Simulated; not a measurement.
## Migration: Li started in the widest void in zincblende CuCl, 65 atoms, charge +1

Theory: DFT, PBEsol, PAW, plane waves.

Command:

```sh
dft run in.yaml --threads 8 --pin off --max-ram 118750MiB --runs-dir r --events-out ev --progress --plain --backend cuda --devices 0, --max-vram 170GiB
```

The input less its lattice and atoms:

```yaml
crystal:
  symmetry: { detect: false }
kpoints:
  mp_grid: { grid: [1, 1, 1], shift: [0.25, 0.25, 0.25] }
hamiltonian:
  xc: pbesol
total_charge: 1
scf:
  occupations: { method: fermi_dirac, width: 0.01 }
neb:
  images: 5
  f_tol: 0.06
  max_iterations: 90
  relax_end_points: true
```

First end, relaxed:

```
Cu Cl Li
1.0
    10.57937    0.00000    0.00000
     0.00000   10.57937    0.00000
     0.00000    0.00000   10.57937
Cu Cl Li
32 32 1
Cartesian
  0.5775 0.7561 10.0347
  10.3060 10.1424 4.9781
  0.5911 6.0483 9.9674
  10.2317 4.8042 4.8783
  5.8033 9.8498 0.4881
  5.0793 0.3886 5.4747
  6.0429 4.4885 0.7009
  4.8979 5.8310 5.5447
  2.4254 2.5146 10.3242
  2.9401 2.1704 5.5587
  2.2720 7.8974 10.4285
  2.9889 7.6204 5.6226
  7.8713 2.6842 0.5121
  8.3517 2.9594 4.9174
  7.6914 8.1504 0.2427
  8.4135 8.4059 4.8074
  2.5610 0.0086 2.5946
  2.4296 1.0784 8.0716
  2.6284 5.2275 2.5530
  2.4327 6.5886 8.0890
  7.7507 9.5550 2.5036
  7.8855 0.0410 7.9902
  7.8960 4.2220 2.6135
  8.0661 5.1987 8.0875
  10.2297 2.9448 3.0307
  0.2336 2.5259 8.2120
  10.2184 8.2626 2.9939
  0.1726 7.8317 8.1162
  5.5519 2.8105 2.4888
  4.7668 2.0820 7.3558
  5.4986 8.1151 2.3593
  4.8469 7.7227 7.4929
  1.2890 1.4693 1.4433
  1.0414 1.2879 6.3865
  1.2588 6.6672 1.4490
  1.0892 6.6092 6.3707
  6.6659 1.0939 1.4784
  6.7724 1.4032 6.5433
  6.7363 6.4788 1.4317
  6.6327 6.4976 6.7755
  3.9082 3.8834 1.2296
  3.8617 4.0413 6.5757
  3.7908 9.1882 1.2503
  3.8250 9.4692 6.6126
  9.5222 4.0521 1.1582
  9.3410 3.8956 6.7554
  9.4466 9.3043 1.1391
  9.2496 9.2045 6.7568
  4.0186 1.3672 3.7470
  4.1585 1.3290 9.3883
  3.9576 6.6879 3.7493
  4.1251 6.7104 9.4631
  9.1586 1.1497 3.8587
  9.1235 1.4044 9.3270
  9.1288 6.4820 3.8857
  9.1282 6.7380 9.3214
  1.4942 3.8822 3.9992
  1.4789 4.1763 9.1089
  1.4732 9.1723 3.9811
  1.4063 9.4687 9.0952
  6.4278 4.0082 4.2175
  6.7300 3.7581 9.2551
  6.3795 9.2163 4.1989
  6.5485 9.1540 9.0850
  5.1789 5.0472 8.2094
```

The last end differs by the jump below and was relaxed too.

Atom 65 (Li) jumps. The converged band:

```csv
image,path length (Å),energy (eV),x of the mover (Å),y (Å),z (Å)
0,0.00,0.000,5.179,5.047,8.209
1,0.51,0.030,5.284,5.172,8.307
2,1.01,0.144,5.495,5.415,8.528
3,1.53,0.222,5.748,5.694,8.815
4,2.36,0.070,6.174,6.180,9.225
5,3.18,-0.053,6.471,6.583,9.354
6,4.00,-0.078,6.598,6.730,9.369
```

Highest image (3):

```xyz
65
Lattice="10.5794 0.0000 0.0000 0.0000 10.5794 0.0000 0.0000 0.0000 10.5794" Properties=species:S:1:pos:R:3 pbc="T T T"
Cu    0.6389    0.7265   10.0044
Cu   10.3079   10.1204    4.9874
Cu    0.5844    6.0728   10.0064
Cu   10.2067    4.8308    4.8082
Cu    5.6649    9.9495    0.3851
Cu    5.0425    0.4595    5.5480
Cu    6.0714    4.3344    0.7110
Cu    4.8315    5.8311    5.6591
Cu    2.4486    2.5144   10.2977
Cu    3.0114    2.3200    5.6736
Cu    2.1641    7.9743    0.0238
Cu    2.9306    7.6457    5.5334
Cu    7.9163    2.6244    0.4684
Cu    8.3468    2.9331    4.8856
Cu    7.6177    8.2572    0.3174
Cu    8.3934    8.3969    4.8446
Cu    2.5498    0.0641    2.6392
Cu    2.5014    1.0617    8.0575
Cu    2.6991    5.2233    2.6010
Cu    2.4362    6.3623    7.9101
Cu    7.8330    9.6250    2.5776
Cu    7.9175    0.0402    7.9930
Cu    7.8814    4.1442    2.6023
Cu    8.2005    5.1477    8.0471
Cu   10.2665    2.9354    3.0091
Cu    0.3016    2.4994    8.1919
Cu   10.1892    8.2326    3.0126
Cu    0.2159    7.7702    8.0932
Cu    5.5320    2.7558    2.5339
Cu    4.8752    2.1711    7.4601
Cu    5.6139    8.1667    2.3012
Cu    4.7659    7.7314    7.4090
Cl    1.2843    1.4788    1.4274
Cl    1.0998    1.2834    6.3781
Cl    1.2390    6.6166    1.5149
Cl    1.0267    6.6006    6.2756
Cl    6.6666    1.0794    1.4703
Cl    6.8005    1.4003    6.5441
Cl    6.6302    6.4555    1.2556
Cl    6.6434    6.5476    6.8057
Cl    3.9110    3.8634    1.2293
Cl    3.8931    4.0981    6.7673
Cl    3.7806    9.2086    1.3291
Cl    3.7600    9.4985    6.5706
Cl    9.5087    4.0451    1.1548
Cl    9.3907    3.8430    6.7042
Cl    9.4494    9.2935    1.1338
Cl    9.2645    9.2015    6.7640
Cl    3.9831    1.4139    3.8066
Cl    4.1918    1.2923    9.4331
Cl    4.0301    6.6627    3.7751
Cl    3.9329    6.8618    9.4116
Cl    9.1894    1.1324    3.8411
Cl    9.1666    1.3943    9.3234
Cl    9.0336    6.4749    3.8543
Cl    9.1374    6.7314    9.3011
Cl    1.5024    3.8827    4.0138
Cl    1.4602    4.1930    9.1335
Cl    1.4610    9.1585    3.9605
Cl    1.4157    9.4208    9.0881
Cl    6.4293    3.9970    4.2227
Cl    6.7544    3.7244    9.2001
Cl    6.3764    9.2401    4.1861
Cl    6.5444    9.1753    9.0776
Li    5.7484    5.6944    8.8151
```

What are the barriers forward and back?

0.222 eV forward and 0.299 eV back, at the single k point (¼, ¼, ¼) without its symmetry partners and without charge corrections. The two differ because the ends are different sites or relaxed into different distortions; from the lower end the barrier is the larger one. The one k point singles out an axis, so the ends can be distorted along it and jumps that symmetry makes equal can differ. The highest image climbed; that it is a first-order saddle isn't proved.

Time: 54 s of wall time on one NVIDIA GB200 with 8 processor threads, on a host shared with other runs; peak host memory 2.8 GiB.
